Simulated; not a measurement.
All numbers below come from an electronic-structure code, DFT PBE, scalar-relativistic, plane waves, PAW. All cells share a 420 eV cutoff and Γ-centred k meshes spaced at most about 0.3 Å⁻¹ (about 0.25 or finer for metals, 2π included). No spin polarisation.

Each guess is relaxed in cell and atoms at zero pressure, on a coarse mesh first where it starts far from rest and then on a converged one. The steps can't lower the symmetry of the start, but it can rise. Energies are static (0 K, no zero-point motion).

Two unrelaxed guesses for BeRhS₃:

A. (collinear spin from parallel moments)

Space group Pm-3m (No. 221). a = 4.612 Å, b = 4.612 Å, c = 4.612 Å, α = 90.00°, β = 90.00°, γ = 90.00°
```csv
atom,site,symmetry,x,y,z
Be,1a,m-3m,0.0000,0.0000,0.0000
Rh,1b,m-3m,0.5000,0.5000,0.5000
S,3d,4/mm.m,0.5000,0.0000,0.0000
```

B. (collinear spin from parallel moments)

Space group P6/mmm (No. 191). a = 5.101 Å, b = 5.101 Å, c = 4.042 Å, α = 90.00°, β = 90.00°, γ = 120.00°
| atom | site | symmetry | x | y | z |
| --- | --- | --- | --- | --- | --- |
| Be | 1b | 6/mmm | 0.0000 | 0.0000 | 0.5000 |
| Rh | 1a | 6/mmm | 0.0000 | 0.0000 | 0.0000 |
| S | 3f | mmm | 0.5000 | 0.0000 | 0.0000 |

Question: Do they relax into the same structure? If not, which is lower?

Answer: No. A ends lower, by 148 meV/atom. A: Pm-3m at 19.6 Å³/atom → Pm-3m (cubic perovskite type) at 15.1 Å³/atom; B: P6/mmm at 18.2 Å³/atom → P6/mmm at 19.5 Å³/atom. Counting S atoms around Be and Rh (those within 1.25 times the shortest such distance or 1.15 times the sum of covalent radii; the shortest distance is added where it is long for a bond), the end of A has Be 6, Rh 12 from 3.0 Å and the end of B has Be 12 from 3.3 Å, Rh 6. End of A. Conventional cell: a = 4.223 Å. Be has 6 S at 2.11 Å; Rh is surrounded by 12 S at 2.99 Å; around S lie 2 Be at 2.11 Å, 4 Rh at 2.99 Å and 8 S at 2.99 Å. End of B. Conventional cell: a = 5.138 Å, c = 4.262 Å. Around Be lie 2 Rh at 2.13 Å; around Rh lie 2 Be at 2.13 Å and 6 S at 2.57 Å; S has 4 S at 2.57 Å and 2 Rh at 2.57 Å.

Ends held by symmetry can be saddle points. Neither end is the lowest form computed: that has space group P4/mmm (No. 123) and lies 158 meV/atom below the better end. Even the lowest of the cells shown lies +0.53 eV/atom against the elements. In Pm-3m, P6/mmm an odd number of electrons in the primitive cell allows no gap without spin; a larger cell or a magnetic state could open one. Some structure types and database cells were kept out of the candidates from the start, so a known form may be missing.
